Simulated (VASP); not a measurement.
**GaP in VASP 6.6.1, single-point calculation**

INCAR

```
PREC = Accurate
LWAVE = .FALSE.
LREAL = .FALSE.
NSW = 0
ISMEAR = -1
ENCUT = 520
LCHARG = .FALSE.
NBANDS = 16
GGA = PS
ISIF = 2
IBRION = -1
NELM = 81
EDIFF = 1E-7
SIGMA = 0.02
LASPH = .TRUE.
```

KPOINTS

```
KPOINTS created by Atomic Simulation Environment
0
Gamma
2 2 2
0 0 0
```

POSCAR

```
Ga P
 1.0000000000000000
     3.2023999999999999   -0.0510000000000000    0.0162000000000000
    -0.0510000000000000    3.2658000000000000    0.0767000000000000
     0.0162000000000000    0.0767000000000000    3.2755000000000001
 Ga  P
   1   1
Cartesian
  3.1578984599999997  0.0775004700000000  3.2883354300000001
  1.6915231199999998  1.6217051400000000  1.7621304000000002
```

The recommended PBE PAW datasets give the neutral cell 18 valence electrons.

Command

```
mpirun -np 1 vasp_std
```

Question: How does this run end, and what does it give?

Answer: It converged. Results: gap between bands v and c on the k mesh -2.17 eV (bands overlap: a metal); least direct gap on the k mesh 0.35 eV; pressure -8.0 GPa; largest force 1.15 eV/Å. Band v is the last that the valence electrons fill when counted band by band, and c is the next.

OSZICAR

```
N       E                     dE             d eps       ncg     rms          rms(c)
DAV:   1     0.757818949785E+02    0.75782E+02   -0.89634E+03   272   0.174E+03
DAV:   2    -0.304875447194E+01   -0.78831E+02   -0.74655E+02   280   0.312E+02
DAV:   3    -0.828807115351E+01   -0.52393E+01   -0.52045E+01   328   0.618E+01
DAV:   4    -0.835480916139E+01   -0.66738E-01   -0.66702E-01   304   0.694E+00
DAV:   5    -0.835583547756E+01   -0.10263E-02   -0.10262E-02   352   0.824E-01    0.305E+00
DAV:   6    -0.827602173485E+01    0.79814E-01   -0.69902E-02   312   0.284E+00    0.158E+00
DAV:   7    -0.825786108737E+01    0.18161E-01   -0.49726E-02   328   0.179E+00    0.269E-01
DAV:   8    -0.825746654508E+01    0.39454E-03   -0.36219E-03   320   0.504E-01    0.101E-01
DAV:   9    -0.825738400334E+01    0.82542E-04   -0.12727E-04   336   0.117E-01    0.587E-02
DAV:  10    -0.825737327709E+01    0.10726E-04   -0.19886E-05   392   0.438E-02    0.193E-02
DAV:  11    -0.825737277045E+01    0.50664E-06   -0.33080E-06   328   0.155E-02    0.233E-03
DAV:  12    -0.825737263658E+01    0.13387E-06   -0.27713E-07   336   0.424E-03    0.624E-04
DAV:  13    -0.825737264625E+01   -0.96666E-08   -0.30660E-08   184   0.124E-03
   1 F= -.82573726E+01 E0= -.82531852E+01  d E =-.837479E-02
```

Standard output (part)

```
POSCAR found type information on POSCAR GaP
 POSCAR found :  2 types and       2 ions
 LDA part: xc-table for (Slater+PW92), standard interpolation
 POSCAR, INCAR and KPOINTS ok, starting setup
 WAVECAR not read
 entering main loop
```

These settings aren't sound, so the numbers aren't properties of the crystal.

On sound settings PBEsol gives a gap of -3.13 eV on its mesh and a pressure of -4.7 GPa for the intended cell.

Cost: the VASP run behind this (2 atoms in its input) took 2.4 s (wall time) on one MPI rank of Intel Xeon 6975P-C. The host was shared with other jobs, which can slow a run.
